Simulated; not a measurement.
All numbers below come from DFT PBE, scalar-relativistic, plane waves, PAW. Cutoff 420 eV, Γ-centred meshes of about 0.25 Å⁻¹ or finer for metals and 0.3 Å⁻¹ for insulators (2π included), Gaussian smearing. No spin polarisation.

These are static total energies at zero pressure.

Two forms of Te2Mo2Pt were relaxed alike.

A.

```yaml
crystal:
  lattice:
    - [7.08386, 0.00000, 0.00000]
    - [0.00000, 7.08386, 0.00000]
    - [0.00000, 0.00000, 3.88322]
  atoms:
    - { symbol: Te, position: [0.66262, 0.16262, 0.50000] }
    - { symbol: Te, position: [0.33738, 0.83738, 0.50000] }
    - { symbol: Te, position: [0.16262, 0.33738, 0.50000] }
    - { symbol: Te, position: [0.83738, 0.66262, 0.50000] }
    - { symbol: Mo, position: [0.13001, 0.63001, 0.00000] }
    - { symbol: Mo, position: [0.86999, 0.36999, 0.00000] }
    - { symbol: Mo, position: [0.63001, 0.86999, 0.00000] }
    - { symbol: Mo, position: [0.36999, 0.13001, 0.00000] }
    - { symbol: Pt, position: [0.00000, 0.00000, 0.00000] }
    - { symbol: Pt, position: [0.50000, 0.50000, 0.00000] }
```

B.

```yaml
crystal:
  lattice:
    - [4.46444, 0.00000, 0.00000]
    - [-2.23222, 3.86632, 0.00000]
    - [0.00000, 0.00000, 7.64882]
  atoms:
    - { symbol: Te, position: [0.33333, 0.66667, 0.73276] }
    - { symbol: Te, position: [0.66667, 0.33333, 0.26724] }
    - { symbol: Mo, position: [0.33333, 0.66667, 0.08667] }
    - { symbol: Mo, position: [0.66667, 0.33333, 0.91333] }
    - { symbol: Pt, position: [0.00000, 0.00000, 0.00000] }
```

Question: Which is lower in energy, and by how much?

Answer: B is lower, by 187 meV/atom. A has space group P4/mbm (No. 127), 19.5 Å³/atom and no gap on its mesh; B has space group P-3m1 (No. 164), 26.4 Å³/atom and no gap. Counting Te atoms around Mo and Pt (those within 1.25 times the shortest such distance or 1.15 times the sum of covalent radii, 1.27 where that leaves under three; the shortest distance is added where it exceeds 1.18 times the sum of covalent radii), A has Mo 6, Pt 8 from 3.3 Å and B has Mo 4, Pt 6 from 3.3 Å. Even the lower one lies +0.11 eV/atom against the reference forms of the elements (uncorrected), so neither is stable at this level. Both come from trial cells of a structure search, whose lowest cell (P-6m2, 25.9 Å³/atom) lies 44 meV/atom below the lower of the two.

No dispersion correction is applied, so the spacing and binding between layers, chains or molecules are poorly described (P-3m1), and this can change margins and order among such cells. Spin–orbit coupling, which can matter for Pt and Te, is left out. Trial moments fell under 0.15 μB along the way in P4/mbm and P-3m1; another start might hold them. Cells relaxed within their symmetry can be saddle points. Some candidate types were left out of the draw beforehand, so a known form may be missing.

Wall time of the runs with 5 to 10 atoms in the input, where recorded: PBE single point (2 runs), 28 to 95 s each; PBE cell relaxation (3 runs), 2.8 to 5.6 min each. They ran on one thread of Arm Neoverse V2. Launch command: `dft run input.yaml --threads 1 --pin off --max-ram 2560MiB --backend cpu --events-out ev --progress --plain --runs-dir out`. Each time covers all that its run computed. The hosts were shared with other jobs. The program was a development build.
